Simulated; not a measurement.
# SrCd: from λ and ω_log to T_c — the program, plane waves and PAW

Space group Pm-3m (No. 221), 2 atoms in the cell of the first input below: a = 4.063 Å, b = 4.063 Å, c = 4.063 Å, α = 90.00°, β = 90.00°, γ = 90.00°.

The cell was built from a prototype of a structure type listed for this compound, relaxed without spin–orbit coupling to zero pressure (pressure 0.0 GPa with this functional, without spin–orbit coupling). Functional: PBE.

Input:

```yaml
crystal:
  lattice:
    - [4.0626679851, 0.0, 0.0]
    - [0.0, 4.0626679851, 0.0]
    - [0.0, 0.0, 4.0626679851]
  atoms:
    - { symbol: Sr, position: [0.0, 0.0, 0.0] }
    - { symbol: Cd, position: [0.5, 0.5, 0.5] }
basis:
  ecutwfc: 420
  ecutrho_ratio: 4
kpoints:
  mp_grid: { grid: [8, 8, 8] }
hamiltonian:
  xc: pbe
scf:
  occupations: { method: methfessel_paxton, width: 0.2 }
output: {}
phonons:
  supercell: [2, 2, 2]
  qpath:
    path:
      - [[0.0, 0.0, 0.0], [0.0, 0.5, 0.0], [0.5, 0.5, 0.0], [0.0, 0.0, 0.0], [0.5, 0.5, 0.5], [0.0, 0.5, 0.0]]
      - [[0.5, 0.5, 0.5], [0.5, 0.5, 0.0]]
    npoints: 6
  electrical_resistivity: { mesh: [16, 16, 16], temperatures: [50, 100, 200, 300, 500] }
  superconductivity: { mesh: [16, 16, 16], eliashberg_equations: false }
```

```bash
dft run input.yaml --threads 8 --pin off --max-ram 15360MiB --backend cpu --events-out ev --progress --plain --runs-dir out
```

Time: 48 s on 8 threads of Arm Neoverse V1, on a shared host, peak memory 3.3 GiB.

On the finest mesh λ = 0.3624, ω_log = 7.349 meV, N(E_F) = 0.766 states per eV, spin and cell. λ by mesh: 16×16×16 0.362, 8×8×8 0.363, 4×4×4 0.385.

Problem. What T_c does McMillan's formula in the Allen–Dynes form give for μ* = 0.10?

Solution. T_c = (ω_log/1.2) exp[−1.04(1+λ)/(λ − μ*(1+0.62λ))] = (85.28 K/1.2) × exp(−1.4169/0.2399) = 0.19 K. By mesh, finest first, the same formula gives 0.19, 0.20, 0.29 K.

```tsv
μ*	McMillan (K)	Allen–Dynes with strong-coupling factors (K)
0.08	0.33	0.34
0.10	0.19	0.20
0.12	0.10	0.10
0.13	0.07	0.07
0.14	0.04	0.04
0.16	0.01	0.01
0.20	0.00	0.00
```

Caveats: small supercell, couplings not converged in it; with so small a supercell and a typed μ*, T_c can miss a measured one by a factor of two or more.

SrCd comes out as a weak-coupling superconductor at most, with T_c below 1 K for every μ* in the table. The steep fall with μ* follows from the exponential: with λ at only 0.3624, the Coulomb repulsion cancels a sizeable part of the phonon attraction, so small changes in either are strongly amplified. The same sensitivity explains why the modestly larger λ on the coarsest mesh raises T_c from 0.19 to 0.29 K. The strong-coupling factors hardly matter, as expected in this regime.

The low ω_log fits heavy atoms in a soft metallic lattice and keeps the prefactor small. Soft modes also favour a large λ at a given electronic coupling strength, so its modest value suggests weak electron–phonon scattering at the Fermi level, probably because the states there are broad and largely s- and p-like, with the filled Cd 4d shell lying well below. The entry of 0.00 K at μ* = 0.20 is a rounded, exponentially small value and doesn't demonstrate that superconductivity is absent.
